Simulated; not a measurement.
Level of theory: DFT PBE, scalar-relativistic, plane waves, PAW. All cells share a 420 eV cutoff and Γ-centred k meshes spaced at most about 0.3 Å⁻¹ (about 0.25 or finer for metals, 2π included). No spin polarisation.

All energies are static (0 K, no zero-point motion).

Question: Order these relaxed structures of Sn2HBr3 by energy, lowest first, with the energy over the lowest of them.
1.

```xyz
12
Lattice="8.3558 0.0000 0.0000 0.0000 4.2265 0.0000 -0.4005 0.0000 10.6725" Properties=species:S:1:pos:R:3 pbc="T T T"
Sn    0.6596    3.1698    8.9902
Sn    7.2958    1.0566    1.6823
Sn    5.3568    3.1698    5.2828
Sn    2.5985    1.0566    5.3897
H     4.6214    1.0566    5.1522
H     3.3340    3.1698    5.5203
Br    1.5328    1.0566    0.5128
Br    6.4225    3.1698   10.1598
Br    4.6745    3.1698    2.6839
Br    3.2808    1.0566    7.9886
Br    0.0349    3.1698    3.4775
Br    7.9205    1.0566    7.1950
```

2.

```xyz
6
Lattice="4.6930 0.0000 0.0000 0.0000 1.8820 10.0289 0.0000 -1.8820 10.0289" Properties=species:S:1:pos:R:3 pbc="T T T"
Sn    0.0000    0.0000    2.8712
Sn    2.3465    0.0000   17.6824
H     0.0000    0.0000   13.8651
Br    2.3465    0.0000    5.4787
Br    0.0000    0.0000    8.4727
Br    2.3465    0.0000   11.7987
```

3.

```xyz
6
Lattice="6.2283 0.0000 0.0000 0.0000 4.1682 0.0000 -2.5146 0.0000 8.2990" Properties=species:S:1:pos:R:3 pbc="T T T"
Sn    4.8608    2.0841    3.7696
Sn    0.1478    0.0000    1.0023
H    -0.1874    2.0841    2.2611
Br    3.5051    2.0841    7.3632
Br    3.6953    0.0000    1.6836
Br    0.3770    0.0000    4.6676
```

Answer: 3 (0 meV/atom), 1 (12 meV/atom), 2 (132 meV/atom). Forms: cell 3 Pm; cell 1 P2_1/m; cell 2 Amm2. All come from invented guesses. The lowest form computed isn't among them: it has space group P1 (No. 1), 34.4 Å³/atom and lies 12 meV/atom below the best shown.

The k mesh leaves some 4 meV/atom of noise in the energy of each metallic cell. No dispersion correction is applied, so the spacing and binding between layers, chains or molecules are poorly described (Pm, P2_1/m, Amm2), and this can change margins and order among such cells. With hydrogen, zero-point motion can shift such differences by 10 meV/atom or more. Cells relaxed within their symmetry can be saddle points. Some structure types and database cells were kept out of the candidates from the start, so a known form may be missing.
